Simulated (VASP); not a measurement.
Wanted: the native input for a VASP 6.6.1 run.

```
Task                   : single point
Functional             : PBE
Potentials or basis    : VASP PAW PBE potentials, release 64 (Cr_pv, Te)
Cutoff                 : 520 eV
k mesh                 : 10 × 10 × 6
Occupations            : fermi-dirac, width 0.05 eV
Spin                   : non-collinear spin, ferromagnetic start, spin-orbit coupling
Starting moments       : [[3.0, 0.0, 0.0], [0.0, 0.0, 0.0], [0.0, 0.0, 0.0]] μB
Further INCAR settings : ALGO = Normal; EDIFF = 1E-7; NBANDS = 37
```

The structure of CrTe2 lies in POSCAR:

```
CrTe2
1.0
    3.7500000000      0.0000000000      0.0000000000
   -1.8750000000      3.2475952600      0.0000000000
    0.0000000000      0.0000000000      6.1300000000
Cr Te
1 2
Direct
    0.0000000000      0.0000000000      0.0000000000
    0.3333334000      0.6666668000      0.2569550000
    0.6666667000      0.3333334000      0.7430450000
```

The cell was built by a generator and isn't the measured one.

The input as run:

INCAR

```
ALGO = Normal
EDIFF = 1E-7
ENCUT = 520
GGA = PE
GGA_COMPAT = F
ISIF = 2
ISMEAR = -1
LASPH = T
LCHARG = F
LMAXMIX = 4
LORBIT = 11
LORBMOM = T
LREAL = F
LSORBIT = T
LWAVE = F
MAGMOM = 3 0 0 0 0 0 0 0 0
NBANDS = 37
NELM = 120
PREC = Accurate
SAXIS = 0 0 1
SIGMA = 0.05
```

KPOINTS

```
k-points
0
Gamma
  10 10 6
```

Potentials or basis: VASP PAW PBE potentials, release 64 (Cr_pv, Te).

Command:

```sh
$ cat potpaw_PBE.64/Cr_pv/POTCAR potpaw_PBE.64/Te/POTCAR > POTCAR
$ mpirun -np 1 vasp_ncl > vasp.out
```

Results of the run:

```
Pressure                                              : 2.3 GPa
Largest force                                         : 0.005 eV/Å
Net moment                                            : 2.42 μB per cell
Valence electrons inside the program's atomic spheres : Cr 10.70; Te 3.39
```

Caveat: this functional lacks dispersion, which binds the layers, so the pressure and a relaxed spacing across them are unreliable; a cell with one magnetic atom can't hold antiferromagnetic order, which such compounds often take.

It took 37 min on 1 thread of Intel(R) Xeon(R) 6975P-C (Granite Rapids) (shared host), peak memory 0.81 GiB.
